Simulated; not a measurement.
# Two states of GdTiGe

```xyz
6
Lattice="-0.0082 4.0909 -0.0088 4.1962 -0.0082 0.0851 1.9325 2.0580 -7.6667" Properties=species:S:1:pos:R:3 pbc="T T T"
Gd    2.0483    2.1622   -2.5429
Ti    3.9537    4.1008   -5.0447
Ge    1.9013    2.0607   -5.4421
Ge    4.2598    4.2290   -2.1988
Gd    4.1925    1.9852   -0.0241
Ti    2.1008    4.0693   -0.1278
```

Method: PBE; PAW, plane waves to 420 eV, 5×5×3 (shifted by 0.5, 0, 0 steps) mesh, fermi-dirac occupations (width 0.1 eV), atoms fixed.

State A: Gd1 up, Ti2 up, Gd5 up, Ti6 up (collinear spin). State B: no moments (no spin polarisation).

Compare the two self-consistent states.

State A is lower by 2412.7 meV an atom at zero smearing; in free energy at this smearing B lies +2299.7 meV an atom from A.

```
state  free energy (meV/atom)  largest moment in a small sphere (μB)  net moment (μB/cell)  gap on mesh (eV)  pressure (GPa)  largest force (eV/Å)
    A                     0.0                                   7.15                 16.91             metal            -0.1                  2.14
    B                  2299.7                                   0.00                  0.00             metal            -3.9                  1.12
```

Origin: a cell with a point defect, so it need not be a known compound. Caveats: the k mesh is coarse if the cell is a metal; atoms or cell far from equilibrium; f shells without a U or exact exchange are poorly placed; open f shell without moments.

Of two timed runs behind this (inputs of 6 atoms), the shorter took 27 s of wall time and the longer 50 s, on one thread (processor not recorded). The program was a development build.
